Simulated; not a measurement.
## Cu started on a Si site in α-quartz SiO2, 72 atoms, charge −1

Computed with DFT, PBEsol, PAW, plane waves.

Command:

```sh
dft run in.yaml --threads 8 --pin off --max-ram 118750MiB --runs-dir r --events-out ev --progress --plain --backend cuda --devices 0, --max-vram 170GiB
```

The input less its lattice and atoms (starting moments on atoms near the defect: 2 μB in all):

```yaml
crystal:
  symmetry: { detect: false }
kpoints:
  mp_grid: { grid: [1, 1, 1], shift: [0.25, 0.25, 0.25] }
hamiltonian:
  xc: pbesol
total_charge: -1
magnetization:
  spin_polarized: true
scf:
  occupations: { method: fermi_dirac, width: 0.01 }
relax:
  f_tol: 0.03
  max_steps: 80
  escape_saddle: false
  adjacent_minimum: "off"
output:
  forces: true
  eigenvalues: true
  populations: true
  charged_corrections: { epsilon: 4.5 }
```

Start:

```xyz
72
Lattice="9.9016 0.0000 0.0000 -4.9508 8.5751 0.0000 0.0000 0.0000 10.8859" Properties=species:S:1:pos:R:3 pbc="T T T"
Si    2.3323    0.0161    1.8156
Si   -2.5992    8.5591    7.3107
Si   -0.1684    4.2609    1.8124
Si   -0.1555    4.3029    7.2698
Si    2.3313    8.5662    1.8613
Si    2.3572    8.5598    7.2715
Si    4.7912    4.3002    1.7946
Si    4.7857    4.2815    7.2160
Si   -1.1681    2.0474    3.6563
Si   -1.1338    2.0343    9.0862
Si    6.2499    6.2914    3.6259
Si   -3.6346    6.3114    9.0787
Si    3.7782    2.0338    3.6368
Si    3.7559    2.0400    9.0911
Si    1.3161    6.2945    3.6121
Si    1.3366    6.3061    9.0792
Si    1.3335    2.2470    0.0046
Si   -1.1520    6.5480   10.8739
Si   -1.1730    6.5985    5.4673
Si    6.2776    2.2513   10.8634
Si    6.2432    2.2893    5.4400
Si    3.7739    6.5610    0.0083
Si    3.7650    6.5736    5.4506
Cu    1.3357    2.2352    5.4403
O     1.3811    1.1378    1.1534
O     1.4244    1.1415    6.5963
O    -1.1341    5.4038    1.1836
O    -1.0767    5.4524    6.5763
O     6.3180    1.1348    1.1875
O     6.3428    1.1426    6.6147
O     3.8570    5.4218    1.1427
O     3.8535    5.4406    6.5946
O     3.2456    0.6497    2.9653
O     3.2572    0.5976    8.4081
O     0.7815    4.9295    2.9506
O     0.7915    4.9060    8.4347
O     8.2445    0.6365    2.9558
O     8.2367    0.6338    8.4009
O     5.7573    4.9167    2.9837
O     5.7396    4.9141    8.4533
O     2.7703    2.5239    4.8096
O     2.7557    2.5153   10.2689
O     0.2755    6.8115    4.7608
O     0.3047    6.7781   10.2167
O     7.7315    2.5453    4.8190
O     7.7364    2.5515   10.2309
O     5.2216    6.7779    4.7891
O     5.2351    6.8001   10.2429
O     0.2679    1.7326    4.2841
O     0.2576    1.7572    9.7383
O    -2.1583    6.0135    4.2963
O    -2.1808    6.0363    9.7437
O     5.2661    1.7782    4.2783
O     5.2459    1.7684    9.7273
O     2.7301    6.0672    4.2874
O     2.7709    6.0759    9.7083
O    -1.0555    3.1464    2.4625
O    -1.0865    3.1430    7.8785
O    -3.5534    7.3804    2.4439
O    -3.5409    7.4185    7.8666
O     3.8830    3.1466    2.4412
O     3.8414    3.1549    7.8894
O     1.3456    7.4314    2.4635
O     1.3947    7.4161    7.8800
O     0.7845    3.6515    0.6426
O     0.7981    3.6314    6.0804
O    -1.6666    7.9251    0.6546
O    -1.6787    7.9870    6.0720
O     5.7265    3.6690    0.6553
O     5.7418    3.6560    6.1111
O     3.2606    7.9653    0.6509
O     3.2504    7.9603    6.1131
```

Steps:

```json
{"step": "start", "energy less the first (eV)": "0.000", "largest force component (eV/Å)": "8.970"}
{"step": "1", "energy less the first (eV)": "-2.532", "largest force component (eV/Å)": "4.247"}
{"step": "2", "energy less the first (eV)": "-3.995", "largest force component (eV/Å)": "1.708"}
{"step": "3", "energy less the first (eV)": "-4.280", "largest force component (eV/Å)": "0.475"}
{"step": "4", "energy less the first (eV)": "-4.289", "largest force component (eV/Å)": "0.237"}
{"step": "5", "energy less the first (eV)": "-4.341", "largest force component (eV/Å)": "0.051"}
{"step": "6", "energy less the first (eV)": "-4.343", "largest force component (eV/Å)": "0.044"}
{"step": "7", "energy less the first (eV)": "-4.343", "largest force component (eV/Å)": "0.011"}
```

End:

```xyz
72
Lattice="9.9016 0.0000 0.0000 -4.9508 8.5751 0.0000 0.0000 0.0000 10.8859" Properties=species:S:1:pos:R:3 pbc="T T T"
Si    2.3588    0.0249    1.8314
Si    2.2179    0.0876    7.2855
Si   -0.1833    4.2750    1.8265
Si   -0.2831    4.4029    7.2578
Si    2.3150    8.5495    1.8443
Si    2.3491    8.5634    7.2733
Si    4.8304    4.2546    1.7914
Si    4.8714    4.2044    7.1908
Si   -1.0323    1.9655    3.6004
Si   -1.1599    2.0561    9.0539
Si    6.2411    6.3176    3.6125
Si    6.2444    6.2788    9.0411
Si    3.9546    1.9565    3.6270
Si    3.7919    1.9784    9.0589
Si    1.2056    6.3233    3.6938
Si    1.2669    6.3113    9.0946
Si    1.3313    2.3083   10.8856
Si   -1.1972    6.5460   10.8850
Si   -1.2784    6.6508    5.5072
Si    6.2660    2.2385    0.0004
Si    6.3990    2.2182    5.3776
Si    3.7539    6.5043   10.8857
Si    3.7496    6.4945    5.4428
Cu    1.3910    2.4078    5.4433
O     1.4380    1.1663    1.1457
O     1.2182    1.2810    6.8929
O    -1.1339    5.3976    1.1421
O    -1.2576    5.6308    6.7750
O     6.3370    1.1174    1.1681
O     6.3650    1.0964    6.5572
O     3.8423    5.3719    1.1575
O     3.8954    5.3250    6.5511
O     3.3795    0.5888    2.9521
O     3.2640    0.5733    8.4568
O     0.6839    4.9547    3.0127
O     0.6942    4.9496    8.4541
O     8.2394    0.5949    2.9711
O     8.2385    0.6543    8.4138
O     5.7732    4.9269    2.9265
O     5.7740    4.8834    8.3630
O     3.1350    2.4497    4.8983
O     2.7764    2.5602   10.1921
O     0.1974    6.8592    4.8515
O     0.2772    6.8234   10.2739
O     7.9154    2.4338    4.8473
O     7.7228    2.4907   10.2424
O     5.1682    6.7811    4.7288
O     5.2082    6.7350   10.2134
O     0.5008    1.6960    3.9934
O     0.2885    1.8283    9.7404
O    -2.2323    6.0619    4.3264
O    -2.2032    6.0451    9.7176
O     5.5059    1.7277    4.1087
O     5.2393    1.7179    9.7444
O     2.6650    6.0395    4.3320
O     2.7286    6.0143    9.7287
O    -1.1351    3.1151    2.4300
O    -1.1801    3.2204    7.9317
O    -3.5548    7.4644    2.4729
O    -3.6054    7.4317    7.9138
O     3.9378    3.0776    2.4321
O     3.9472    3.0677    7.8714
O     1.3406    7.4454    2.5225
O     1.3776    7.4635    7.9590
O     0.8269    3.6861    0.6922
O     0.5563    3.9402    5.9880
O    -1.7086    7.9337    0.6418
O    -1.8498    8.0715    6.0388
O     5.7686    3.6537    0.6117
O     5.8416    3.5999    6.0345
O     3.2272    7.8795    0.6716
O     3.2889    7.8651    6.1594
```

The run converged.

Time: 8.4 s of wall time on one NVIDIA GB200 with 8 processor threads, on a host shared with other runs; peak host memory 2 GiB.

How much energy did the relaxation gain, and which atom moved most?

4.34 eV in 7 steps, from a start with small random displacements; atom 66 (O) moved 0.40 Å, the median atom 0.08 Å (drift of the whole cell removed).

The moment started at 2 μB and ended at 2.0 μB; no other spin state is shown. The one k point has no symmetry partners, which can distort the end along one axis.
